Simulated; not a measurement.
Relaxing Sn3O

Method: DFT PBE, scalar-relativistic, plane waves, PAW. Cutoff 420 eV, Γ-centred k mesh, Gaussian smearing, no spin polarisation in the final step.

The start puts Sn3O on the anti-BiF3 (D0_3) structure type (Fm-3m, No. 225), with O in place of Bi, Sn in place of F, at a guessed volume.

```
Sn O
1.0
     0.00000    3.64394    3.64394
     3.64394    0.00000    3.64394
     3.64394    3.64394    0.00000
Sn O
3 1
Direct
  0.50000 0.50000 0.50000
  0.25000 0.25000 0.25000
  0.75000 0.75000 0.75000
  0.00000 0.00000 0.00000
```

Steps on the 4×4×4 mesh (4 atoms). 5 of 5 steps are shown, and the free energy counts from the last. Trial steps that were taken back and renewals of the plane-wave basis can be among the rows.

| step | ΔF (meV/atom) | V (Å³/atom) | P (GPa) |
| --- | --- | --- | --- |
| 1 | 54.2 | 24.19 | -5.69 |
| 2 | 2.3 | 20.82 | 2.24 |
| 3 | -1.2 | 21.68 | -0.48 |
| 4 | -1.6 | 21.52 | -0.03 |
| 5 | 0.0 | 21.52 | -0.14 |

A final relaxation ran on a 10×10×10 mesh. The relaxed crystal, Fm-3m (No. 225):

Space group Fm-3m (No. 225). a = 6.997 Å, b = 6.997 Å, c = 6.997 Å, α = 90.00°, β = 90.00°, γ = 90.00°
| atom | site | symmetry | x | y | z |
| --- | --- | --- | --- | --- | --- |
| Sn | 4b | m-3m | 0.5000 | 0.0000 | 0.0000 |
| Sn | 8c | -43m | 0.2500 | 0.7500 | 0.7500 |
| O | 4a | m-3m | 0.0000 | 0.0000 | 0.0000 |

For Sn3O, the volume per atom is 21.41 Å³. The density is 7.22 g/cm³. The energy over the elements is 0.11 eV/atom and the gap on the 10×10×10 mesh is 0 eV (a metal).

Energies over the elements count from the elements' standard structures at the same level (O₂ as a molecule), with no empirical corrections.

The final run used a 10×10×10 mesh on its 4-atom cell and 0.10 eV smearing. For metals, differences of a few meV/atom aren't resolved.

Symmetry constrained the relaxation, so the result can be a saddle point.

Timing: 5 timed runs behind this (inputs of 2 to 4 atoms) took 1.4 to 39 s of wall time each (median 7.8 s), on one thread (processor not recorded). Of these: PBE single point, 1.4 s; PBE cell relaxation (2 runs), 7.8 to 28 s each. This isn't a like-for-like benchmark. The program was a development build.
